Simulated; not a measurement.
**YbAs**

```
Yb As
1.0
     4.97402    0.00000    0.00000
    -2.48701    4.30762    0.00000
     0.00000    0.00000    5.71481
Yb As
2 2
Direct
  0.33333 0.66667 0.93800
  0.66667 0.33333 0.43800
  0.33333 0.66667 0.43800
  0.66667 0.33333 0.93800
```

Atom numbers follow the list: Yb1, Yb2, As3, As4.

The conventional cell has a = 4.974 Å, b = 4.974 Å, c = 5.715 Å, α = 90.00°, β = 90.00°, γ = 120.00°. Yb (atom 1) has 5 As at 2.86 to 2.87 Å as nearest neighbours. As (atom 3) has 5 Yb at 2.86 to 2.87 Å as nearest neighbours.

The cell was built from the wurtzite type and relaxed in the same program, and has space group P6_3/mmc; it needn't be a known or the stable phase. The relaxation left the symmetry of that type.

Where the f shell is localised, expect the real compound to differ from this run without U.

No spin–orbit coupling, which matters for the heavy atoms here.

Levels of theory: DFT, PBE, all-electron LAPW, scalar-relativistic; DFT, PBE, PAW with the program's default frozen-core files, scalar-relativistic.

For LAPW: a Γ-centred 9×9×5 k mesh, Fermi–Dirac smearing of 0.08 eV, basis error target 0.5 meV/atom, no spin polarisation. PAW takes a cutoff of 420 eV at this cell. The runs share mesh, smearing and spin set-up. Values come from LAPW unless marked.

| Quantity | Value |
| --- | --- |
| Density of states at the Fermi level (0.2 eV bin) | 7.55 states/eV per cell |
| Bader charges (from the PAW run) | Yb1 +1.48, As3 -1.48 e |
| Volume per atom | 206.6 bohr³ |
| Pressure at this cell | 0.01 GPa |

Band gap: what does the calculation give?

none: bands cross the Fermi level, a metal.

Predict this quantity. Löwdin charges (with 0.10 e of the cell spilling out of the atomic basis, so their sizes and signs hang on that basis).

Yb1 0.28, As3 -0.23 e.

Of two timed runs behind this (inputs of 4 atoms), the shorter took 52 s of wall time and the longer 2.8 min, on one thread (processor not recorded). The program was a development build.
